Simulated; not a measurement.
Input and command of a plane-wave DFT calculation:

```yaml
crystal:
  lattice:
    - [0.0, 2.9093257411, 2.9093257411]
    - [2.9093257411, 0.0, 2.9093257411]
    - [2.9093257411, 2.9093257411, 0.0]
  atoms:
    - { symbol: "Y", position: [0.0, 0.0, 0.0] }
    - { symbol: As, position: [0.5, 0.5, 0.5] }
basis:
  ecutwfc: 420
kpoints:
  mp_grid: { grid: [6, 6, 6] }
hamiltonian:
  xc: pbe
scf:
  occupations: { method: gaussian, width: 0.05 }
output:
  forces: true
  stress: true
  eigenvalues: true
```

```bash
dft run input.yaml --threads 1 --pin off --max-ram 1228MiB --backend cpu --events-out ev --progress --plain --runs-dir out
```

Processor: Intel(R) Xeon(R) 6975P-C (Granite Rapids), 1 thread, on a host shared with other jobs.

Q: How long does it run, and how much memory does it take?

A: About 0.64 s on 1 thread of Intel(R) Xeon(R) 6975P-C (Granite Rapids), with other jobs on the host, peak memory 0.36 GiB. It solves 17 bands at 16 k points (the mesh reduced by symmetry) with about 941 plane waves, in 6 SCF iterations.
